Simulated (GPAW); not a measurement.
A run of GPAW 26.7.0 is set up as follows.

run.py

```python
from ase.dft.bandgap import bandgap
from ase.io import read, write
from ase.units import GPa
from gpaw import GPAW, PW

atoms = read('CsRe.xyz')

calc = GPAW(mode=PW(600),
            xc='PBE',
            kpts={'size': (7, 7, 7), 'gamma': True},
            occupations={'name': 'fermi-dirac', 'width': 0.05},
            nbands=22,
            convergence={'density': 1e-05, 'energy': 1e-05},
            maxiter=150,
            txt='gpaw.txt')
atoms.calc = calc
energy = atoms.get_potential_energy()
forces = atoms.get_forces()
stress = atoms.get_stress()
calc.write('gs.gpw')
write('result.traj', atoms)
print(f'Energy: {energy:.6f} eV')
print('Forces (eV/A):')
print(forces.round(4))
print('Stress (GPa):', (stress / GPa).round(3))
print('Fermi level:', round(calc.get_fermi_level(), 4), 'eV')
print(f'Gap: {bandgap(calc)[0]:.4f} eV, direct: {bandgap(calc, direct=True)[0]:.4f} eV')
```

File CsRe.xyz:

```xyz
2
Lattice="0.0171115120 3.4223023900 3.4223023900 3.4223023900 0.0171115120 3.4223023900 3.4394139020 3.4394139020 0.0000000000" Properties=species:S:1:pos:R:3 pbc="T T T"
Cs     1.7197069510      1.7197069510      1.7111511950
Re     3.4394139020      3.4394139020      3.4223023900
```

Potentials or basis: GPAW PAW data sets (gpaw-data 1.2.1), pw.

Command:

```bash
$ OMP_NUM_THREADS=1 python run.py
```

Q: What does it give for the largest force?

A: 0.013 eV/Å.

Q: What does it give for the pressure?

A: -1.1 GPa.

Q: Predict the band gap on the k mesh.

A: None (metal or under the smearing width).

Forces on the atoms (eV/Å):
```
Cs   0.000  0.000  0.013
Re   0.000  0.000 -0.013
```

Caveat: the density grid can change from cell to cell, which puts small steps into energies and stress. The run has no spin-orbit coupling, so splittings on Cs, Re are missing.

Time and hardware: the PBE single point behind this (2 atoms in its input) took 75 s of wall time on one thread of Arm Neoverse V2. The host was shared, so the time is rough.
